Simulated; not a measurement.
Input and command of a calculation (plane waves; scalar-relativistic PAW potentials unless the input names others):

```yaml
crystal:
  lattice:
    - [4.4374256482, 0.0, 0.0]
    - [-2.2187128241, 3.8429233388, 0.0]
    - [0.0, 0.0, 6.9816157361]
  atoms:
    - { symbol: "Y", position: [0.0, 0.0, 0.0], spin: 2.0 }
    - { symbol: Sb, position: [0.6666666667, 0.3333333333, 0.25] }
    - { symbol: "Y", position: [0.3333333333, 0.6666666667, 0.5] }
    - { symbol: Sb, position: [0.6666666667, 0.3333333333, 0.75] }
basis:
  ecutwfc: 420
kpoints:
  mp_grid: { grid: [21, 21, 12] }
hamiltonian:
  xc: pbe
scf:
  occupations: { method: gaussian, width: 0.1 }
  max_iter: 75
output:
  forces: true
  eigenvalues: true
  stress: true
```

```bash
dft run input.yaml --threads 1 --pin off --max-ram 2560MiB --backend cpu --events-out ev --progress --plain --runs-dir out
```

Q: Will this input run?

A: The program refuses it, because of a moment without spin polarisation (crystal.atoms[0].spin: not typed → 2.0). Without that key it is accepted.

Abridged log:
```
Error: inconsistent input (magnetization.spin_polarized): false but per-atom `spin:`, `per_species`, `initial_magnetization`, `magnetic_field`, or `spin_locking` is set
```